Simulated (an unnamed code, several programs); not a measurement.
MgZnTe2 as one 4-atom ordering (P3m1) on the wurtzite lattice, relaxed with r2SCAN in the unnamed code (plane waves, PAW): space group P3m1 (No. 156), trigonal; conventional cell a = 4.432 Å, c = 7.330 Å, 31.18 Å³ an atom. Mg is surrounded by 4 Te at 2.75–2.81 Å; Zn is surrounded by 4 Te at 2.65–2.70 Å; Te is surrounded by 3 Zn at 2.70 Å and 1 Mg at 2.81 Å; Te is surrounded by 1 Zn at 2.65 Å and 3 Mg at 2.75 Å. The cell was then scaled with its shape and fractional coordinates held, which makes it stiffer than a relaxed compression. The calculation is spin-unpolarised, and the structure need not be a phase that has been made.

```csv
V (Å³/atom),E (meV/atom)
29.306,16.62
30.241,3.93
31.176,0.00
33.047,13.47
```

(1) Pass a cubic E = c₀ + c₁u + c₂u² + c₃u³, with u = V − 30.942 Å³, through these points.

(2) Where is the minimum, and what bulk modulus follows?

(3) Predict the energy and the pressure at the withheld volume, 32.112 Å³.

## Answers

(1) c₀ = 0.23, c₁ = -2.015, c₂ = 4.478, c₃ = -0.2530 (meV and Å³).

(2) dE/du = 0 at u = +0.229, so V₀ = 31.17 Å³. B = V₀ d²E/dV² = 31.17 × (2c₂ + 6c₃u) = 31.17 × 8.608 = 268 meV/Å³, and 1 meV/Å³ is 0.16022 GPa: 43 GPa. A third-order Birch-Murnaghan fit to all five points gives 31.17 Å³ and 43 GPa.

(3) With u = +1.170: E ≈ 3.60 meV and P = −dE/dV ≈ -1.19 GPa. The run gives 3.55 meV and, from its stress, -1.18 GPa.

Cost: 5 of the runs behind this (r2SCAN single point; inputs of 4 atoms) needed 11 to 13 s of wall time each (median 12 s), on 2 threads of Arm Neoverse V1. Launch command: `dft run input.yaml --threads 2 --pin off --max-ram 2764MiB --backend cpu --events-out ev --progress --plain --runs-dir out`. The hosts were shared, and the unnamed code was a development build.
